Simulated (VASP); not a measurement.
Set up this calculation in VASP 6.6.1, as the native input.

```
Task                    : density of states
Functional              : PBE
Potentials or basis     : VASP PAW PBE potentials, release 64 (F)
Cutoff                  : 520 eV
k mesh                  : 16 × 16 × 16
Occupations             : fermi-dirac, width 0.05 eV
Spin                    : no spin polarisation
Dipole correction       : no
k mesh for the DOS      : 24 × 24 × 24
Occupations for the DOS : tetrahedron
Further INCAR settings  : ALGO = Normal; EDIFF = 1e-07; NBANDS = 14
```

Crystal: F.

```
CELL_PARAMETERS angstrom
0.00000 2.43708 2.43708
2.43708 0.00000 2.43708
2.43708 2.43708 0.00000
ATOMIC_POSITIONS crystal
F 0.00000 0.00000 0.00000
F 0.25000 0.25000 0.25000
```

The real solid is made of molecules; this cell is a model form.

The input as run:

POSCAR

```
F
1.0
    0.0000000000      2.4370805668      2.4370805668
    2.4370805668      0.0000000000      2.4370805668
    2.4370805668      2.4370805668      0.0000000000
F
2
Direct
    0.0000000000      0.0000000000      0.0000000000
    0.2500000000      0.2500000000      0.2500000000
```

INCAR.step1

```
ALGO = Normal
EDIFF = 1E-7
ENCUT = 520
GGA = PE
ISIF = 2
ISMEAR = -1
LASPH = T
LCHARG = T
LREAL = F
LWAVE = F
NBANDS = 14
NELM = 100
PREC = Accurate
SIGMA = 0.05
```

KPOINTS.step1

```
k-points
0
Gamma
  16 16 16
```

INCAR.step2

```
ALGO = Normal
EDIFF = 1E-7
ENCUT = 520
GGA = PE
ICHARG = 11
ISIF = 2
ISMEAR = -5
LASPH = T
LCHARG = F
LORBIT = 11
LREAL = F
LWAVE = F
NBANDS = 14
NEDOS = 1001
NELM = 100
PREC = Accurate
SIGMA = 0.05
```

KPOINTS.step2

```
k-points
0
Gamma
  24 24 24
```

Potentials or basis: VASP PAW PBE potentials, release 64 (F).

Launch:

```console
$ cat potpaw_PBE.64/F/POTCAR > POTCAR
$ cp INCAR.step1 INCAR
$ cp KPOINTS.step1 KPOINTS
$ mpirun -np 1 vasp_std > vasp.out
$ cp INCAR.step2 INCAR
$ cp KPOINTS.step2 KPOINTS
$ mpirun -np 1 vasp_std > vasp.out
```

Results of the run:

```
Valence electrons inside the program's atomic spheres : F 5.76
```

Wall time 49 s on 1 thread of Intel(R) Xeon(R) 6975P-C (Granite Rapids), with other jobs on the host, peak memory 0.24 GiB.
